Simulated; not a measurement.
# Ga2SbP: the band gap up the ladder of functionals

One table from this session's results is given with a row withheld; the runs are named, their logs left out.

The runs shown are made with an electronic-structure code. PAW datasets, plane waves. Note: simulated data, non-magnetic, for a generated structure that need not be the stable one.

## The structure to begin with

The cell was relaxed beforehand with r2SCAN.

It is orthorhombic, Pmc2_1 (No. 26); conventional cell a = 4.077 Å, b = 7.069 Å, c = 6.726 Å, 24.23 Å³ an atom. P has 4 Ga at 2.37–2.42 Å; Sb has 4 Ga at 2.61–2.64 Å; Ga has 2 P at 2.37–2.39 Å and 2 Sb at 2.61 Å; Ga has 2 P at 2.42 Å and 2 Sb at 2.64 Å.

Coordinates:

```xyz
8
Lattice="4.0767 0.0000 0.0000 0.0000 7.0685 0.0000 0.0000 0.0000 6.7256" Properties=species:S:1:pos:R:3 pbc="T T T"
P     0.0000    4.6558    0.0036
Sb    2.0383    1.2050    0.0075
Sb    2.0383    5.8635    3.3703
P     0.0000    2.4127    3.3664
Ga    0.0000    4.5706    2.3897
Ga    2.0383    1.3356    2.6433
Ga    2.0383    5.7329    6.0061
Ga    0.0000    2.4979    5.7525
```

The first run:

File input.yaml:

```yaml
crystal:
  lattice:
    - [4.0766829969, 0.0, 0.0]
    - [0.0, 7.0685145609, 0.0]
    - [0.0, 0.0, 6.7255643025]
  atoms:
    - { symbol: P, position: [0.0, 0.65866962, 0.0005392408] }
    - { symbol: Sb, position: [0.5, 0.1704744147, 0.001120937] }
    - { symbol: Sb, position: [0.5, 0.8295255853, 0.501120937] }
    - { symbol: P, position: [0.0, 0.34133038, 0.5005392408] }
    - { symbol: Ga, position: [0.0, 0.6466172436, 0.3553119226] }
    - { symbol: Ga, position: [0.5, 0.1889475417, 0.3930278997] }
    - { symbol: Ga, position: [0.5, 0.8110524583, 0.8930278997] }
    - { symbol: Ga, position: [0.0, 0.3533827564, 0.8553119226] }
kpoints:
  mp_grid: { grid: [6, 4, 4] }
  band_path:
    path:
      - [[0.0, 0.0, 0.0], [0.5, 2.279990483897e-18, 2.243973222657e-33], [0.5, 0.5, 1.68217703463e-33], [7.594374323194e-35, 0.5, -5.617961880264e-34], [0.0, 0.0, 0.0], [-1.458515326027e-49, -4.431111553663e-50, 0.5], [0.5, 2.279990483897e-18, 0.5], [0.5, 0.5, 0.5], [5.125837168655e-35, 0.5, 0.5], [-1.458515326027e-49, -4.431111553663e-50, 0.5]]
      - [[0.5, 2.279990483897e-18, 2.243973222657e-33], [0.5, 2.279990483897e-18, 0.5]]
      - [[7.594374323194e-35, 0.5, -5.617961880264e-34], [5.125837168655e-35, 0.5, 0.5]]
      - [[0.5, 0.5, 1.68217703463e-33], [0.5, 0.5, 0.5]]
    npoints: 10
hamiltonian:
  xc: pbe
scf:
  occupations: { method: fermi_dirac, width: 0.02 }
  n_extra_bands: 6
output:
  forces: true
  stress: true
  eigenvalues: true
```

On the command line:

```console
dft run input.yaml --threads 4 --pin off --max-ram 6451MiB --backend cpu --events-out ev --progress --plain --runs-dir out
```

Among the steps run: PBE bands along the symmetry lines; r2SCAN; HSE06; Single point with PBE+SOC; PBE0.

One table of the session follows, with a row left open; its other results are not shown here.

```
  level  gap (eV)
    PBE      0.19
 r2SCAN         ?
  HSE06      0.89
PBE+SOC      0.14
   PBE0      1.54
```

**Question.** Estimate the row for r2SCAN.

The run gave: gap (eV): 0.52. In the column «gap (eV)» it lies between PBE (0.19) and HSE06 (0.89).

Meshes: PBE 6×4×4, r2SCAN 6×4×4, HSE06 4×2×2, PBE+SOC 6×4×4, PBE0 4×2×2

The gap runs from 0.14 eV (PBE+SOC) to 1.54 eV (PBE0). Against HSE06, PBE is short by 0.70 eV, at 21 % of it, and r2SCAN 59 %. PBE0 lies 0.65 eV above HSE06, which differs from it by screening the long-range exchange.

Limits of these values: Warnings in the runs' records: stress scf threshold loose, stress exchange threshold loose.

Timing: 5 timed runs behind this (inputs of 8 atoms) needed 10 to 56 s of wall time each (median 40 s), on 4 threads of Intel Xeon 6975P-C (Granite Rapids). For example: r2SCAN single point, 10 s; PBE band structure, 11 s; PBE0 single point, 55 s; HSE06 single point, 56 s. The times give a sense of scale, and aren't a controlled comparison. The hosts were shared, so the times are rough. The program was a development build.
